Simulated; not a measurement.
A relaxed cell of Ta₃Ti₂N₅ is given with its symmetry left out. The cell was found from a structure generator's guess, not taken from experiment.

Computed with DFT PBE, scalar-relativistic, plane waves, PAW. Cutoff 420 eV, Γ-centred mesh, Gaussian smearing, collinear spin.

```
Ti Ta N
1.0
     2.93701    0.00000    0.00000
    -1.46850    2.54352    0.00000
     0.00000    0.00000   14.09447
Ti Ta N
2 3 5
Direct
  0.00000 0.00000 0.40516
  0.00000 0.00000 0.59484
  0.00000 0.00000 0.00000
  0.00000 0.00000 0.20608
  0.00000 0.00000 0.79392
  0.66667 0.33333 0.89764
  0.66667 0.33333 0.10236
  0.66667 0.33333 0.30497
  0.66667 0.33333 0.50000
  0.66667 0.33333 0.69503
```

Formation energies are uncorrected and refer to the elements' standard structures at the same level (N₂ as a molecule).

Problem. What space group does it have?

Solution. P-6m2 (No. 187), with Ti and Ta ordered on tungsten carbide sites. Conventional cell: a = 2.937 Å, c = 14.094 Å. Around Ti lie 6 N at 2.16–2.21 Å, 1 Ti at 2.67 Å, 1 Ta at 2.81 Å and 6 Ti at 2.94 Å; Ta on a site of symmetry -6m2 is surrounded by 6 N at 2.23 Å and 8 Ta at 2.90–2.94 Å; Ta on a site of symmetry 3m is surrounded by 6 N at 2.20–2.24 Å, 1 Ti at 2.81 Å and 7 Ta at 2.90–2.94 Å; N on a site of symmetry 3m is surrounded by 6 Ta at 2.23–2.24 Å; 2 more sites not described.

Problem. How far does it lie from the elements in energy?

Solution. −1.24 eV/atom. It lies below the elements, which doesn't yet make it stable against other compounds or structures.

Problem. Is it a metal?

Solution. Yes, bands cross the Fermi level on the 12×12×4 mesh.

Problem. Which magnetic moments does it keep?

Solution. 0.11 μB per atom net, the space between the atoms included; by site: Ti 0.3 (×2) μB.

The last run used collinear spin, a 12×12×4 mesh (in the run's order of axes) for its 10-atom cell and Gaussian smearing of 0.10 eV. These runs have no spin–orbit coupling, which can matter for Ta. The magnetic state reached may not be the lowest. Symmetry constrained the relaxation, so the result can be a saddle point.

Wall times with 10 atoms in the input, where recorded: PBE single point, 8.1 s; PBE cell relaxation (3 runs), 30 s to 3.8 min each. They ran on one thread of Intel Xeon 6975P-C (Granite Rapids). Launch command: `dft run input.yaml --threads 1 --pin off --max-ram 2560MiB --backend cpu --events-out ev --progress --plain --runs-dir out`. The times give a sense of scale, and aren't a controlled comparison. The hosts were shared, and the program was a development build.
